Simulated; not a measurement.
**What strain does to AlP (wurtzite)**

Wurtzite AlP, relaxed with r2SCAN. It is hexagonal, P6_3mc (No. 186); a = 3.867 Å, c = 6.352 Å in the conventional setting, 20.56 Å³ an atom. Al has 4 P at 2.37–2.38 Å; P has 4 Al at 2.37–2.38 Å.

The axes x, y and z are those of this cell:
```yaml
crystal:
  lattice:
    - [3.86657, 0.00000, 0.00000]
    - [-1.93328, 3.34855, 0.00000]
    - [0.00000, 0.00000, 6.35211]
  atoms:
    - { symbol: Al, position: [0.33333, 0.66667, 0.00016] }
    - { symbol: Al, position: [0.66667, 0.33333, 0.50016] }
    - { symbol: P, position: [0.33333, 0.66667, 0.37484] }
    - { symbol: P, position: [0.66667, 0.33333, 0.87484] }
```

Unstrained: With PBE the valence top lies at Γ and the conduction bottom at M, 1.951 eV higher; the smallest vertical gap, at Γ, is 2.409 eV. r2SCAN gives an indirect gap of 2.300 eV, from Γ to M; the least direct gap is 2.912 eV at Γ. The HSE06 gap is indirect, 2.668 eV (Γ to M), below the direct gap of 3.226 eV at Γ. Meshes: PBE 12×12×4, r2SCAN 12×12×4, HSE06 6×6×4. Strains are changes of length per length. After each strain the atoms were relaxed again with r2SCAN within the symmetry that the strain leaves, so tilts or polar shifts that break it weren't tested; points keep the names that they have in the unstrained zone. Note: simulated data, non-magnetic, for a generated structure that need not be the stable one.

Changes of the least gap in eV (an overlap counts as a negative gap):
```tsv
strain	volume change (%)	space group	PBE	r2SCAN	HSE06	energy rise, r2SCAN (meV/atom)
uniaxial -1.5 % along z	-1.5	P6_3mc	-0.053	-0.052	-0.053	2.8
uniaxial +1.5 % along x	+1.5	Cmc2_1	-0.152	-0.163	-0.160	2.3
epitaxial +1.0 % in the xy plane, free normal strain -0.45 %	+1.5	P6_3mc	-0.024	-0.028	-0.027	2.6
epitaxial +5.0 % in the xy plane, free normal strain -2.11 %	+7.9	P6_3mc	-0.640	-0.553	-0.606	60.2
```

Uniaxial -1.5 % along z, other directions held. HSE06: the gap goes from 2.668 to 2.615 eV (-0.053 eV); with r2SCAN the top three valence levels at Γ, grouped 2+1 from the top over 126 meV, become 2+1 over 3 meV. Stress change with r2SCAN, compression positive: xx +0.70, yy +0.70, zz +2.87 GPa.

Uniaxial +1.5 % along x, other directions held. HSE06: the gap goes from 2.668 to 2.508 eV (-0.160 eV); the M points, equivalent before, split by 164 meV, and the conduction bottom lies at those like (0, 1/2, 0); with r2SCAN the top three valence levels at Γ, grouped 2+1 from the top over 126 meV, become 1+1+1 over 110 meV. Stress change with r2SCAN, compression positive: xx -2.39, yy -0.89, zz -0.64 GPa.

Epitaxial +1.0 % in the xy plane, free normal strain -0.45 %. HSE06: the gap goes from 2.668 to 2.641 eV (-0.027 eV); with r2SCAN the top three valence levels at Γ, grouped 2+1 from the top over 126 meV, become 2+1 over 11 meV. Stress change with r2SCAN, compression positive: xx -1.99, yy -1.99, zz -0.02 GPa.

Epitaxial +5.0 % in the xy plane, free normal strain -2.11 %. HSE06: the gap goes from 2.668 to 2.062 eV (-0.606 eV); it turns from indirect (Γ → M) to direct (Γ); with r2SCAN the top three valence levels at Γ, grouped 2+1 from the top over 126 meV, become 1+2 over 293 meV. Stress change with r2SCAN, compression positive: xx -8.68, yy -8.68, zz +0.01 GPa.

The meshes of the hybrids are coarse, so their gaps aren't converged to the digits shown.

The splittings at Γ are without spin-orbit coupling, which regroups them where it is of like size or larger.

Wall time of the runs with 4 atoms in the input: PBE single point (5 runs), 2.6 to 6.3 s each; r2SCAN single point (5 runs), 5.8 to 13 s each; HSE06 single point (5 runs), 61 s to 2 min each. They ran on 4 threads of Intel Xeon at 2.7 GHz. Launch command: `dft run input.yaml --threads 4 --pin off --max-ram 4608MiB --backend cpu --events-out ev --progress --plain --runs-dir out`. Each time covers all that its run computed. The hosts were shared, so the times are rough. The program was a development build.
